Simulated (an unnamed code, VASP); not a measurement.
## Two plane-wave programs on WS2

```xyz
3
Lattice="3.1748 0.0000 0.0000 -1.5874 2.7495 0.0000 0.0000 0.0000 32.0000" Properties=species:S:1:pos:R:3 pbc="T T T"
W     0.0000    0.0000   16.0000
S     0.0000    1.8330   17.5854
S     1.5874    0.9165   14.4146
```

The cell was built by a generator and needn't be a form met in nature.

Alike in both runs: functional PBE; dispersion D3(BJ); k mesh 6 × 6 × 1; occupations gaussian, width 0.1 eV; no spin polarisation.

The unnamed code relaxed the structure, and its values are those at the end. VASP's run is a single point on that final structure, the one shown.

|  | VASP | unnamed code |
| --- | --- | --- |
| version | VASP 6.6.1 | unnamed code |
| potentials or method | VASP PAW PBE potentials, release 64 (W_sv, S) | scalar-relativistic, plane waves, PAW |
| plane-wave cutoff (eV) | 520 | 420 |
| valence electrons in the cell | 26 | 26 |

VASP gave:

- gap on the k mesh at the Fermi level (eV): none
- work function, face that differs most (eV): 5.05

Task: Which values does the unnamed code return?

Result: gap on the k mesh at the Fermi level (eV): none; work function, face that differs most (eV): 5.08.

A gap of «none» marks a metal or a gap that the smearing closes. With one functional, cell and mesh, what is left measures potentials, basis and numerics. The unnamed code warned: «dispersion_switch_in_reach».

Caveats: the k mesh is coarse (spacing up to 0.38 Å⁻¹), so the values aren't converged. The runs have no spin-orbit coupling, so splittings on W are missing.
